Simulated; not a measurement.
LiRhO$_{2}$ (R-3m): G0W0 and the choice of datasets

```xyz
4
Lattice="1.4572 0.8413 4.5677 -1.4572 0.8413 4.5677 0.0000 -1.6826 4.5677" Properties=species:S:1:pos:R:3 pbc="T T T"
Rh    0.0000    0.0000    0.0000
Li    0.0000    0.0000    6.8515
O     0.0000    0.0000    3.4258
O     0.0000    0.0000   10.2773
```

Held fixed:

```
orbitals            : PBE
k mesh              : 4×4×4
empty bands         : 216
response cutoff     : 200 eV
frequencies         : plasmon pole, fitted at 0 and 30.05i eV
q → 0 term          : analytic weight of Carrier, Rohra and Görling
band sums           : cut at the band count
spin-orbit coupling : off
```

The gap is read from k = (0, 0, -0.5) to k = (0.25, 0.25, -0.5), linearised, between the Kohn-Sham band edges among the points solved. The direct gap is read between the top filled and lowest empty Kohn-Sham band at Γ.

| datasets, wave cutoff | KS gap (eV) | G0W0 gap (eV) | direct at Γ (eV) |
| --- | --- | --- | --- |
| all-electron, 3300 eV | 1.47 | 2.86 | 4.39 |
| hard PAW, 700 eV | 1.47 | 2.86 | 4.39 |
| hand-made PAW, accurate, 900 eV | 1.47 | 2.86 | 4.40 |
| hand-made PAW, 930 eV | 1.47 | 2.86 | 4.40 |
| JTH PAW, 700 eV | 1.46 | 2.85 | 4.44 |
| soft PAW (1st gen.), 420 eV | 1.47 | 2.86 | 4.41 |
| norm-conserving, 1240 eV | 1.45 | 2.82 | 4.41 |

Farthest from all-electron, 3300 eV in the G0W0 gap: norm-conserving, 1240 eV (-0.04 eV). The nearest differs by 0.000 eV.

The cell is a model at fixed atoms and needn't be the relaxed known crystal. Soft PAW datasets can miss an all-electron G0W0 gap by more than 5 %. With norm-conserving pseudopotentials the core–valence exchange is only approximate, which can shift gaps by tenths of an eV and RPA lattice constants by most of a per cent. Points k are given in fractions of the reciprocal vectors. The mesh is coarse, so these are values at the stated settings, not converged ones. Band sums or response are cut, so the gap isn't at its basis limit. The gap is read on the mesh, and the crystal's band edges can lie off it.
